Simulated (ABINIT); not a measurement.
# GaAs (P4/mmm) in ABINIT: reference runs

Aim: a first look at GaAs with PBE, on the cell as given and on a disturbed one.

Everything below comes from runs of ABINIT 10.8.3 (patched build). Logs are shortened: lines on timing, memory, paths and dates and some standing lists are left out, and cuts for length are marked. The log counts tension as positive stress, the text compression.

**1. The crystal as given**

It takes space group P4/mmm (No. 123, tetragonal). Conventional cell: a = 3.810 Å, b = 3.810 Å, c = 2.739 Å, α = 90.00°, β = 90.00°, γ = 90.00°. Ga (site symmetry 4/mmm) is surrounded by 4 As at 2.69 Å and 2 Ga at 2.74 Å. As (site symmetry 4/mmm) has 4 Ga at 2.69 Å and 2 As at 2.74 Å as nearest neighbours.

The cell was built by a generator and needn't be a form met in nature.

**2. Single point, PBE**

run.abi reads:

```
# Pseudopotentials
pp_dirpath "./"
pseudos "Ga.GGA_PBE-JTH.xml, As.GGA_PBE-JTH.xml"

# Structure
structure "poscar:POSCAR"
natom 2

# Plane-wave basis
ecut 17.0
pawecutdg 34.0
pawxcdev 0

# k points
kptopt 1
ngkpt 7 7 10
nshiftk 1
shiftk 0.0 0.0 0.0

# Exchange and correlation
ixc 11

# Bands and occupations
nband 18
occopt 3
tsmear 0.00183747

# SCF cycle
nstep 100
tolvrs 1.0e-9

# Output
iomode 3
prtwf 0
prteig 0
prtebands 0
enunit 1
prtden 1
prtvha 1
prtvclmb 1
prtpot 1
```

POSCAR reads:

```
GaAs
1.0
    3.8101400000      0.0000000000      0.0000000000
    0.0000000000      3.8101400000      0.0000000000
    0.0000000000      0.0000000000      2.7389100000
Ga As
1 1
Direct
    0.5000000000      0.5000000000      0.5000000000  Ga
    0.0000000000      0.0000000000      0.5000000000  As
```

Potentials or basis: JTH PAW PBE v2.0.

Started as:

```console
$ abinit run.abi > log 2>&1
```

run.abo:

```text
.Version 10.8.3 of ABINIT
 Symmetries : space group P4/m m m (#123); Bravais tP (primitive tetrag.)
================================================================================
 Values of the parameters that define the memory need of the present run
     intxc =       0    ionmov =       0      iscf =      17    lmnmax =      18
     lnmax =       6     mgfft =      30  mpssoang =       3    mqgrid =    3001
     natom =       2  nloc_mem =       2    nspden =       1   nspinor =       1
    nsppol =       1      nsym =      16    n1xccc =       1    ntypat =       2
    occopt =       3   xclevel =       2
       mpw =         910          nfft =       18000          nkpt =          60
 PAW method is used; the additional fine FFT grid is defined by:
   mgfftf=        40    nfftf =     48000
================================================================================
================================================================================

--------------------------------------------------------------------------------
------------- Echo of variables that govern the present computation ------------
--------------------------------------------------------------------------------
 -outvars: echo values of preprocessed input variables --------
            acell      1.0000000000E+00  1.0000000000E+00  1.0000000000E+00 Bohr
              amu      6.97230000E+01  7.49215900E+01
             ecut      1.70000000E+01 Hartree
           enunit           1
                       outvar_i_n : Printing only first  50 k-points.
              ixc          11
                       outvar_i_n : Printing only first  50 k-points.
         kptrlatt        7    0    0      0    7    0      0    0   10
          kptrlen      5.04008477E+01
            natom           2
            nband          18
            ngfft          30      30      20
          ngfftdg          40      40      30
             nkpt          60
            nstep         100
             nsym          16
           ntypat           2
                       prtocc : prtvol=0, do not print more k-points.
           occopt           3
        pawecutdg      3.40000000E+01 Hartree
         pawxcdev           0
        prtebands           0
           prteig           0
           prtpot           1
         prtvclmb           1
           prtvha           1
            prtwf           0
            rprim      7.2001211014E+00  0.0000000000E+00  0.0000000000E+00
                       0.0000000000E+00  7.2001211014E+00  0.0000000000E+00
                       0.0000000000E+00  0.0000000000E+00  5.1757897835E+00
          spgroup         123
           tolvrs      1.00000000E-09
           tsmear      1.83747000E-03 Hartree
            typat      1  2
           useylm           1
                       outvars : Printing only first  50 k-points.
           xangst      1.9050700000E+00  1.9050700000E+00  1.3694550000E+00
                       0.0000000000E+00  0.0000000000E+00  1.3694550000E+00
[... 131 lines left out ...]
       0.000000000000      0.000000000000      0.500000000000
 rms dE/dt=  0.0000E+00; max dE/dt=  0.0000E+00; dE/dt below (all hartree)
    1       0.000000000000      0.000000000000      0.000000000000
    2       0.000000000000      0.000000000000      0.000000000000

 cartesian coordinates (angstrom) at end:
    1      1.90507000000000     1.90507000000000     1.36945500000000
    2      0.00000000000000     0.00000000000000     1.36945500000000

 cartesian forces (hartree/bohr) at end:
    1     -0.00000000000000    -0.00000000000000    -0.00000000000000
    2     -0.00000000000000    -0.00000000000000    -0.00000000000000
 frms,max,avg= 0.0000000E+00 0.0000000E+00   0.000E+00  0.000E+00  0.000E+00 h/b

 cartesian forces (eV/Angstrom) at end:
    1     -0.00000000000000    -0.00000000000000    -0.00000000000000
    2     -0.00000000000000    -0.00000000000000    -0.00000000000000
 frms,max,avg= 0.0000000E+00 0.0000000E+00   0.000E+00  0.000E+00  0.000E+00 e/A
 length scales=  1.000000000000  1.000000000000  1.000000000000 bohr
              =  0.529177210544  0.529177210544  0.529177210544 angstroms
 Fermi (or HOMO) energy (eV) =   5.80722   Average Vxc (eV)=  -9.93538
 Eigenvalues (   eV  ) for nkpt=  60  k points:
 kpt#   1, nband= 18, wtk=  0.00204, kpt=  0.0000  0.0000  0.0000 (reduced coord)
 -30.01643  -29.93692  -29.93692  -29.89734  -29.89511   -9.22033   -8.97076   -8.96315
  -8.84728   -8.84728   -7.54764    1.48985    3.13459    3.13459    9.34875   10.93758
  12.99953   12.99953
 prteigrs : prtvol=0 or 1, do not print more k-points.

--- !EnergyTerms
iteration_state     : {dtset: 1, }
comment             : Components of total free energy in Hartree
kinetic             :  8.77556662281535E+00
hartree             :  5.37915799953100E+01
xc                  : -3.73567839652387E+00
Ewald energy        : -1.08913311268714E+02
psp_core            :  4.91009299747254E+00
local_psp           : -1.45882491068772E+02
PAW spherical_terms : -1.88974388676214E+00
internal            : -1.92943985005174E+02
'-kT*entropy'       : -2.33694331259776E-04
total_energy        : -1.92944218699505E+02
total_energy_eV     : -5.25027965896126E+03
...

--- !EnergyTermsDC
iteration_state     : {dtset: 1, }
comment             : '"Double-counting" decomposition of free energy'
band_energy         : -1.41616216395911E+01
Ewald energy        : -1.08913311268714E+02
psp_core            :  4.91009299747254E+00
xc_dc               : -5.27426037346828E+01
PAW spherical_terms : -2.20365428940673E+01
internal            : -1.92943986539582E+02
'-kT*entropy'       : -2.33694331259776E-04
total_energy_dc     : -1.92944220233913E+02
total_energy_dc_eV  : -5.25027970071464E+03
...

--- !EnergyTermsWithPAWCore
iteration_state     : {dtset: 1, }
comment             : 'Components of total free energy, including PAW core contributions'
Total energy        : -4.20501869628870E+03
Total energy DC     : -4.20501869782311E+03
Total energy (eV)   : -1.14424387916283E+05
Total energy DC (eV): -1.14424387958037E+05
...

 Cartesian components of stress tensor (hartree/bohr^3)
  sigma(1 1)= -5.24373029E-05  sigma(3 2)=  0.00000000E+00
  sigma(2 2)= -5.24373029E-05  sigma(3 1)=  0.00000000E+00
  sigma(3 3)=  1.02650606E-04  sigma(2 1)=  0.00000000E+00

-Cartesian components of stress tensor (GPa)         [Pressure=  2.1811E-02 GPa]
- sigma(1 1)= -1.54275872E+00  sigma(3 2)=  0.00000000E+00
- sigma(2 2)= -1.54275872E+00  sigma(3 1)=  0.00000000E+00
- sigma(3 3)=  3.02008511E+00  sigma(2 1)=  0.00000000E+00

== END DATASET(S) ==============================================================
================================================================================

 -outvars: echo values of variables after computation  --------
            acell      1.0000000000E+00  1.0000000000E+00  1.0000000000E+00 Bohr
           etotal     -1.9294422023E+02
            fcart     -0.0000000000E+00 -0.0000000000E+00 -0.0000000000E+00
                      -0.0000000000E+00 -0.0000000000E+00 -0.0000000000E+00
            rprim      7.2001211014E+00  0.0000000000E+00  0.0000000000E+00
                       0.0000000000E+00  7.2001211014E+00  0.0000000000E+00
                       0.0000000000E+00  0.0000000000E+00  5.1757897835E+00
           strten     -5.2437302934E-05 -5.2437302934E-05  1.0265060642E-04
                       0.0000000000E+00  0.0000000000E+00  0.0000000000E+00
           xangst      1.9050700000E+00  1.9050700000E+00  1.3694550000E+00
                       0.0000000000E+00  0.0000000000E+00  1.3694550000E+00
             xred      5.0000000000E-01  5.0000000000E-01  5.0000000000E-01
                       0.0000000000E+00  0.0000000000E+00  5.0000000000E-01
 Calculation completed.
```

Run time: 30 s. Hardware: 1 thread of Arm Neoverse V1, shared host; peak memory 0.12 GiB.

Results:

| Property | Result |
| --- | --- |
| Free energy | -5250.2797 eV |
| Pressure | 0.0 GPa |
| Band gap on the k mesh | none (metal or under the smearing width) |
| Valence electrons inside the program's atomic spheres | Ga 10.99; As 12.57 |

Levels at points of the mesh, in eV from the Fermi level:
```csv
k point,band 12,band 13,band 14,band 15,band 16,band 17
"(0.00, 0.00, 0.00)",-4.32,-2.67,-2.67,3.54,5.13,7.19
"(0.00, 0.00, 0.50)",-5.83,-0.14,-0.14,0.23,0.90,7.08
```

**3. Single point, PBE**

run.py reads:

```python
import json, os
import numpy as np
from ase.units import GPa
from ase.calculators.abinit import Abinit, AbinitProfile
from ase.io import read

atoms = read('POSCAR')

profile = AbinitProfile(command='abinit', pp_paths=[os.path.abspath('pseudos')])
params = dict(
    pps='pawxml', xc='PBE',
    ecut=462.5936,
    pawecutdg=925.1871,
    pawxcdev=0,
    kptopt=1,
    ngkpt=[7, 7, 10],
    nshiftk=1,
    shiftk=[0.0, 0.0, 0.0],
    ixc=11,
    nband=18,
    occopt=3,
    tsmear=0.05,
    nstep=100,
    tolvrs=1e-09,
    prtwf=0,
    prtden=0,
)

atoms.calc = Abinit(profile=profile, directory='run', **params)
energy = atoms.get_potential_energy()
forces = atoms.get_forces()
stress = atoms.get_stress()
print(f'energy {energy:.6f} eV')
print('forces (eV/A)')
print(np.round(forces, 5))
print('stress (GPa, Voigt, tension positive)', np.round(stress / GPa, 4))
json.dump(dict(energy=energy, forces=forces.tolist(), stress=stress.tolist(), cell=atoms.cell.tolist(), frac=atoms.get_scaled_positions(wrap=False).tolist()), open('results.json', 'w'))
```

POSCAR reads:

```
GaAs
1.0
    3.8101400000      0.0000000000      0.0000000000
    0.0000000000      3.8101400000      0.0000000000
    0.0000000000      0.0000000000      2.7389100000
Ga As
1 1
Direct
    0.5000000000      0.5000000000      0.5000000000
    0.0000000000      0.0000000000      0.5000000000
```

Potentials or basis: JTH PAW PBE v2.0.

Started as:

```console
$ python run.py
```

Output:

```text
energy -5250.279659 eV
forces (eV/A)
[[-0. -0. -0.]
 [-0. -0. -0.]]
stress (GPa, Voigt, tension positive) [-1.5428 -1.5428  3.0201  0.      0.      0.    ]
```

abinit.in:

```text
ecut 462.5936 eV
ixc 11
kptopt 1
natom 2
nband 18
ngkpt
7 7 10
nshiftk 1
nsppol 1
nstep 100
occopt 3
pawecutdg 925.1871 eV
pawxcdev 0
prtden 0
prtwf 0
shiftk
0.0 0.0 0.0
tolvrs 1e-09
tsmear 0.05 eV
#Definition of the unit cell
acell
1.00000000000000 1.00000000000000 1.00000000000000 Angstrom
rprim
3.81014000000000 0.00000000000000 0.00000000000000
0.00000000000000 3.81014000000000 0.00000000000000
0.00000000000000 0.00000000000000 2.73891000000000
chkprim 0 # Allow non-primitive cells
#Definition of the atom types
ntypat 2
znucl 31 33
#Enumerate different atomic species
typat
 1 2
pseudos "./pseudos/Ga.GGA_PBE-JTH.xml,
./pseudos/As.GGA_PBE-JTH.xml"
#Definition of the atoms
xcart
3.60006055054816 3.60006055054816 2.58789489165801
0.00000000000000 0.00000000000000 2.58789489165801
chkexit 1 # abinit.exit file in the running directory terminates after the current SCF
```

abinit.abo:

```text
.Version 10.8.3 of ABINIT
 Symmetries : space group P4/m m m (#123); Bravais tP (primitive tetrag.)
================================================================================
 Values of the parameters that define the memory need of the present run
     intxc =       0    ionmov =       0      iscf =      17    lmnmax =      18
     lnmax =       6     mgfft =      30  mpssoang =       3    mqgrid =    3001
     natom =       2  nloc_mem =       2    nspden =       1   nspinor =       1
    nsppol =       1      nsym =      16    n1xccc =       1    ntypat =       2
    occopt =       3   xclevel =       2
       mpw =         910          nfft =       18000          nkpt =          60
 PAW method is used; the additional fine FFT grid is defined by:
   mgfftf=        40    nfftf =     48000
[... 256 lines left out ...]

 -outvars: echo values of variables after computation  --------
            acell      1.8897261259E+00  1.8897261259E+00  1.8897261259E+00 Bohr
           etotal     -1.9294422023E+02
            fcart     -0.0000000000E+00 -0.0000000000E+00 -0.0000000000E+00
                      -0.0000000000E+00 -0.0000000000E+00 -0.0000000000E+00
            rprim      3.8101400000E+00  0.0000000000E+00  0.0000000000E+00
                       0.0000000000E+00  3.8101400000E+00  0.0000000000E+00
                       0.0000000000E+00  0.0000000000E+00  2.7389100000E+00
           strten     -5.2437292008E-05 -5.2437292008E-05  1.0265061398E-04
                       0.0000000000E+00  0.0000000000E+00  0.0000000000E+00
           xangst      1.9050699999E+00  1.9050699999E+00  1.3694549999E+00
                      -7.1427652101E-11 -7.1427652101E-11  1.3694549999E+00
             xred      4.9999999998E-01  4.9999999998E-01  4.9999999998E-01
                      -1.8746726393E-11 -1.8746726393E-11  4.9999999998E-01
 Calculation completed.
```

It took 30 s on 1 thread of Arm Neoverse V1, shared host; peak memory 0.11 GiB.

Results:

```
Free energy                                           : -5250.2797 eV
Pressure                                              : 0.0 GPa
Band gap on the k mesh                                : none (metal or under the smearing width)
Valence electrons inside the program's atomic spheres : Ga 10.99; As 12.57
```

**4. Single point, PBE (atoms moved at random, drawn with an rms of 0.05 Å)**

run.abi reads:

```
pp_dirpath "./"
pseudos "Ga.GGA_PBE-JTH.xml, As.GGA_PBE-JTH.xml"

acell 7.2001210965 7.2001210965 5.17578978
rprim
     1.0000000000     0.0000000000     0.0000000000
     0.0000000000     1.0000000000     0.0000000000
     0.0000000000     0.0000000000     1.0000000000
ntypat 2
znucl 31 33
natom 2
typat 1 2
xred
     0.4896340000     0.4963800000     0.4983840000
     0.0052990000     0.0031010000     0.5035740000
chkprim 0
chksymtnons 0
tolsym 1.0e-6

ecut 462.593566 eV
pawecutdg 34.0
pawxcdev 0

kptopt 1
ngkpt 7 7 10
nshiftk 1
shiftk 0.0 0.0 0.0

ixc 11

nband 18
occopt 3
tsmear 0.05 eV

nstep 100
tolvrs 1.0e-9

iomode 3
prtwf 0
prtden 0
prteig 0
prtebands 0
enunit 1
```

Started as:

```console
$ abinit run.abi > log 2>&1
```

Run time: 1.8 min. Hardware: 1 thread of Arm Neoverse V1, shared host; peak memory 0.2 GiB.

The run converged. Its results:

- Free energy: -5250.2734 eV
- Pressure: 0.1 GPa
- Largest force: 0.196 eV/Å
- Band gap on the k mesh: none (metal or under the smearing width)
- Valence electrons inside the program's atomic spheres: Ga 10.99; As 12.58

Forces in eV/Å, atoms in the order of the input:
```
Ga   0.179  0.079  0.006
As  -0.179 -0.079 -0.006
```

Stress tensor (GPa, compression positive):
```
 1.69  0.20 -0.01
 0.20  1.72  0.00
-0.01  0.00 -2.96
```

Levels at points of the mesh, in eV from the Fermi level:
```tsv
k point	band 10	band 11	band 12	band 13	band 14	band 15	band 16	band 17	band 18
(0.00, 0.00, 0.00)	-14.66	-13.36	-4.32	-2.68	-2.66	3.52	5.13	7.20	7.22
(0.00, 0.00, 0.50)	-14.67	-10.05	-5.83	-0.16	-0.14	0.25	0.91	7.05	7.08
```
